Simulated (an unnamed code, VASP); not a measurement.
Two plane-wave programs on Fe

Contents of INCAR:

```
SYSTEM = Fe
PREC = Accurate ; ENCUT = 520
EDIFF = 1E-6 ; ISMEAR = -1
SIGMA = 0.1 ; LREAL = .FALSE.
LASPH = .TRUE. ; NELM = 60
ALGO = Normal ; ISIF = 2
LWAVE = .FALSE. ; LCHARG = .FALSE.
GGA = B5 ; ALDAX = 1.0
AGGAX = 1.0 ; AGGAC = 1.0
ALDAC = 0.0 ; NBANDS = 10
```

The input KPOINTS:

```
regular mesh
0
G
  17 17 17
  0 0 0
```

Contents of POSCAR:

```
Fe
1.0
    0.0000000000      1.7714879621      1.7714879621
    1.7714879621      0.0000000000      1.7714879621
    1.7714879621      1.7714879621      0.0000000000
Fe
1
Direct
    0.0000000000      0.0000000000      0.0000000000
```

Input for the unnamed code:

```yaml
crystal:
  lattice:
    - [0.0, 1.7714879621, 1.7714879621]
    - [1.7714879621, 0.0, 1.7714879621]
    - [1.7714879621, 1.7714879621, 0.0]
  atoms:
    - { symbol: Fe, position: [0.0, 0.0, 0.0] }
hamiltonian:
  xc: blyp
  pseudopotentials:
    kind: paw
    paw:
      Fe: "pseudopotentials/Fe.paw"
basis:
  ecutwfc: 420
  fft_grid_basis: typed
kpoints:
  mp_grid: { grid: [17, 17, 17], shift: [0, 0, 0] }
magnetization:
  spin_polarized: false
scf:
  occupations: { method: fermi_dirac, width: 0.1 }
  lower_state_search: "off"
output:
  stress: true
```

Alike in both runs: task single point; functional BLYP; k mesh 17 × 17 × 17; occupations fermi-dirac, width 0.1 eV; no spin polarisation.

|  | VASP | unnamed code |
| --- | --- | --- |
| version | VASP 6.6.1 | unnamed code |
| potentials or method | VASP PAW PBE potentials, release 64 (Fe) | plane waves (420 eV) with PAW, scalar-relativistic |
| plane-wave cutoff (eV) | 520 | 420 |
| valence electrons in the cell | 8 | 16 |

VASP gave:

```
pressure (GPa) : -8.7
```

Q: Which values does the unnamed code return?

A: Pressure (GPa): -8.9.

The functional is the same, so the differences come from potentials, cutoffs and numerics. The two sets of potentials don't hold the same shells in valence.

Caveats: the PAW data sets were made with another functional, which shifts forces and pressure a little (VASP); the run has no spin polarisation. Spin polarisation is off, so any magnetic state and its effect on volume and gap are missing.
